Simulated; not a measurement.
Level of theory: DFT PBE, scalar-relativistic, plane waves, PAW. Cutoff 420 eV, Γ-centred 12×12×8 mesh (6-atom cell), Gaussian smearing of 0.10 eV, no spin polarisation.

The zero of energy is the elements' standard structures at the same level; no fitted shifts are applied.

**Question.** Propose a candidate for a hexagonal metal made of Hf and S, with a formation energy near −0.07 eV/atom and a density near 5.22 g/cm³, in a cell of 6 atoms.

**Answer.** HfS₅, space group P6/mmm (No. 191). Around Hf lie 2 S at 2.69 Å and 12 S at 2.97 Å; S on a site of symmetry 3m is surrounded by 1 S at 2.07 Å, 3 S at 2.78 Å, 3 Hf at 2.97 Å and 4 S at 3.23–3.30 Å; S on a site of symmetry 6/mmm has 2 Hf at 2.69 Å and 12 S at 3.23 Å.

```
Hf S
1.0
     4.81179    0.00000    0.00000
    -2.40589    4.16713    0.00000
     0.00000    0.00000    5.37398
Hf S
1 5
Direct
  0.00000 0.00000 0.50000
  0.66667 0.33333 0.69298
  0.00000 0.00000 0.00000
  0.66667 0.33333 0.30702
  0.33333 0.66667 0.30702
  0.33333 0.66667 0.69298
```

| Property | Result |
| --- | --- |
| Volume per atom | 17.96 Å³ |
| Density | 5.22 g/cm³ |
| Formation energy | −0.07 eV/atom |
| Gap on the 12×12×8 mesh of the 6-atom cell | 0 eV (a metal) |

The structure comes from a generated guess, relaxed at this level; another structure or a mixture of phases may lie lower. Other answers may fit too; this one was computed.

These runs have no spin–orbit coupling, which can matter for Hf. The reference form of S is held partly by dispersion forces, which this level lacks. A structure relaxed within its symmetry needn't be a true minimum. Another cell of HfS5 relaxed alike, in I4/m, lies 32 meV/atom lower, so this cell isn't the stable form at this level.

Wall times with 6 atoms in the input, where recorded: PBE single point, 13 s; PBE cell relaxation (3 runs), 2.8 to 4.3 min each. They ran on one thread of Intel Xeon at 2.5 GHz (Skylake/Cascade Lake). Launch command: `dft run input.yaml --threads 1 --pin off --max-ram 2560MiB --backend cpu --events-out ev --progress --plain --runs-dir out`. This isn't a like-for-like benchmark. The hosts were shared, and the program was a development build.
